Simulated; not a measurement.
A crystal relaxed with r2SCAN has space group R-3m:H (No. 166) and a = 4.234 Å, c = 20.461 Å.

```json
{"atom": "Br", "site": "3a", "x": "0.0000", "y": "0.0000", "z": "0.0000"}
{"atom": "Xx", "site": "3b", "x": "0.6667", "y": "0.3333", "z": "0.8333"}
{"atom": "Ag", "site": "6c", "x": "0.3333", "y": "0.6667", "z": "0.9203"}
```

With r2SCAN the gap is 1.29 eV and direct, at Γ. PBE gives a direct gap of 0.68 eV at Γ. Meshes: r2SCAN 8×8×8, PBE 8×8×8.

Question: Which element is Xx?
A. F
B. Cl
C. I
D. H

Answer: C. Xx is I: Ag₂IBr as one 4-atom ordering (R-3m) on the rocksalt lattice. Br has 6 Ag at 2.94 Å; I has 6 Ag at 3.02 Å; Ag has 3 Br at 2.94 Å and 3 I at 3.02 Å.

Note: simulated data, non-magnetic, for a generated structure that need not be the stable one.

Spin-orbit coupling is left out, which matters wherever the heavy atoms make up the band edges.

Timing: 4 timed runs behind this (inputs of 4 atoms) took 14 to 47 s of wall time each, on 2 threads of Intel Xeon at 2.7 GHz. For example: PBE band structure, 14 s; r2SCAN relaxation, 47 s. This isn't a like-for-like benchmark. The hosts were shared, and the program was a development build.
